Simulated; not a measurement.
The numbers come from plane-wave PAW DFT: r2SCAN, no spin polarisation, 500 eV, 7×7×5 Γ-centred k points, fermi-dirac occupations (width 0.1 eV). Nothing was relaxed.

Computed maps in the lattice plane spanned by a (left to right, 4.18 Å, 13 points from zero) and c (bottom to top, 5.81 Å, 18 points from zero), 90° apart, at height 0.174 along b. The fields are smooth PAW ones with compensation charges, not the true ones near nuclei.

Valence density. Digits on a logarithmic scale: 0 up to 0.03 e/Å³, each further digit a factor of 1.6, 9 from 1.3 e/Å³ up:
```
9867999966999
8646899855799
5434566533456
3223455432233
4334566532344
6534576544566
7644566545678
8753344335788
8643222235788
7542111124677
5421122113456
3211233211233
1112344321111
2112444321122
4334566532345
7545899854688
9757999966899
9868999976999
```

Task: The cell is BaNiF4. Which atoms lie within 0.2 Å of this plane, and where (fractions of a and c)?

Result: Ni at (0.41, 0.00), F at (0.92, 0.99). The whole cell:
```
Ba Ni F
1.0
     4.17537    0.00000    0.00000
     2.08769   -7.23732    0.00000
     0.00000    0.00000   -5.80879
Ba Ni F
2 2 8
Direct
  0.85259 0.29482 0.53700
  0.14741 0.70518 0.03700
  0.41304 0.17392 0.00000
  0.58696 0.82608 0.50000
  0.30220 0.39560 0.79960
  0.69780 0.60440 0.29960
  0.33360 0.33280 0.27080
  0.66640 0.66720 0.77080
  0.47120 0.05760 0.67440
  0.52880 0.94240 0.17440
  0.91930 0.16140 0.99150
  0.08070 0.83860 0.49150
```

Origin: a known structure type with other elements, at an estimated volume, so it need not be a known compound. Caveats: no spin polarisation, so a magnetic state may lie lower.

Timing: the run behind this (12 atoms in its input) took 4.7 min of wall time on one thread (processor not recorded). The program was a development build.
